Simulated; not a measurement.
## S started on a Pb site in rocksalt PbS, 64 atoms, charge 0

All numbers come from an electronic-structure code (PAW, plane waves, no spin–orbit coupling) at the single k point (¼, ¼, ¼) without its symmetry partners. The atoms were relaxed with PBEsol in a fixed cell; other functionals are single points on those atoms unless said otherwise. The valence top and gap of the host come from its small cell on a dense mesh, with the band extrema sought between the mesh points, lined up by the mean potential, PBEsol gap 0.19 eV, HSE06 gap 0.71 eV.

Cell: a = 11.800 Å, b = 11.800 Å, c = 11.800 Å, α = 90.00°, β = 90.00°, γ = 90.00°.

Nearest atoms after relaxation, from the placed atom (for vacancies from the middle of the vacant sites): S at 2.10 Å, S at 2.11 Å, S at 3.05 Å, S at 3.42 Å, Pb at 3.48 Å, Pb at 3.50 Å, Pb at 3.53 Å.

Chemical potentials μ are those of reference phases of the elements at zero temperature by the same functional (the usual solids, diamond for C, grey Sn, and the molecules H2, N2, O2, F2, Cl2, Br2 and S8).

| functional | E(defect) − E(host) − Σ nμ + q·E_VBM (eV) | monopole (eV) | alignment (eV) | formation energy at E_F = VBM (eV) | moment (μB) | wall time, shared host |
| --- | --- | --- | --- | --- | --- | --- |
| PBEsol | 2.47 | 0.00 | 0.00 | 2.47 | 0 (no spin) | 15 s on NVIDIA GB200 (relaxation) |

Q: Estimate the formation energy and moment that HSE06 gives on these atoms.

A: 2.73 eV at E_F = VBM, moment 0 (no spin).

All elements are taken at their own reference at once; growth conditions shift these energies, within the limits that competing phases set.

One k point and a cell of this size can leave errors of several tenths of an eV in such numbers.
